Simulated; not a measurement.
Na2S in the antifluorite structure, relaxed with r2SCAN. Space group Fm-3m (No. 225), cubic; conventional cell a = 6.511 Å, 23.00 Å³ an atom. Around S lie 8 Na at 2.82 Å; around Na lie 4 S at 2.82 Å.

The axes x, y and z are those of this cell:
```yaml
crystal:
  lattice:
    - [0.00000, 3.25543, 3.25543]
    - [3.25543, 0.00000, 3.25543]
    - [3.25543, 3.25543, 0.00000]
  atoms:
    - { symbol: S, position: [0.00000, 0.00000, 0.00000] }
    - { symbol: Na, position: [0.25000, 0.25000, 0.25000] }
    - { symbol: Na, position: [0.75000, 0.75000, 0.75000] }
```

Unstrained: The PBE gap is direct at Γ: 2.534 eV. r2SCAN gives a direct gap of 3.088 eV at Γ. The HSE06 gap is direct at Γ: 3.526 eV. Meshes: PBE 8×8×8, r2SCAN 8×8×8, HSE06 6×6×6. Strains are changes of length per length, and xy shears are angles. After each strain the atoms were relaxed again with r2SCAN within the symmetry that the strain leaves, so tilts or polar shifts that break it weren't tested; points keep the names that they have in the unstrained zone. Spin-unpolarised throughout; all numbers are computed.

(1) Estimate what uniaxial +5.4 % along z, other directions held does to the gap.

(2) One strain changed the r2SCAN stress by xx +0.02, yy +0.02, zz +0.03, xy -0.73 GPa (compression positive) and the gap by -0.059 eV (PBE), -0.062 eV (r2SCAN), -0.059 eV (HSE06). Which kind of strain was it, and roughly how large?

(3) Estimate what uniaxial +5.56 % along [111], other directions held does to the gap.

## Answers

(1) PBE: the gap goes from 2.534 to 2.316 eV (-0.218 eV); least and direct gap lie within 0.04 eV, so its kind isn't settled; with r2SCAN the top three valence levels at Γ, degenerate before, become 2+1 from the top over 105 meV. r2SCAN: the gap goes from 3.088 to 2.861 eV (-0.227 eV); least and direct gap lie within 0.04 eV, so its kind isn't settled. HSE06: the gap goes from 3.526 to 3.288 eV (-0.238 eV); least and direct gap lie within 0.04 eV, so its kind isn't settled. The r2SCAN energy rises by 11.5 meV an atom.

(2) Xy shear, engineering strain (angle) +3.77 %. The pattern of the stress gives the kind; the size needs the stiffness, so it is an estimate.

(3) PBE: the gap goes from 2.534 to 2.297 eV (-0.237 eV); with r2SCAN the top three valence levels at Γ, degenerate before, become 2+1 from the top over 130 meV. r2SCAN: the gap goes from 3.088 to 2.838 eV (-0.250 eV). HSE06: the gap goes from 3.526 to 3.269 eV (-0.257 eV). The r2SCAN energy rises by 11.1 meV an atom.

The splittings at Γ are without spin-orbit coupling, which regroups them where it is of like size or larger.

Wall-clock times with 3 atoms in the input: PBE single point (4 runs), 1.2 to 2.5 s each; r2SCAN single point (4 runs), 2.9 to 9.8 s each; HSE06 single point (4 runs), 33 s to 1.9 min each. They ran on 2 to 4 threads (processor not recorded). Each time covers all that its run computed. The program was a development build.
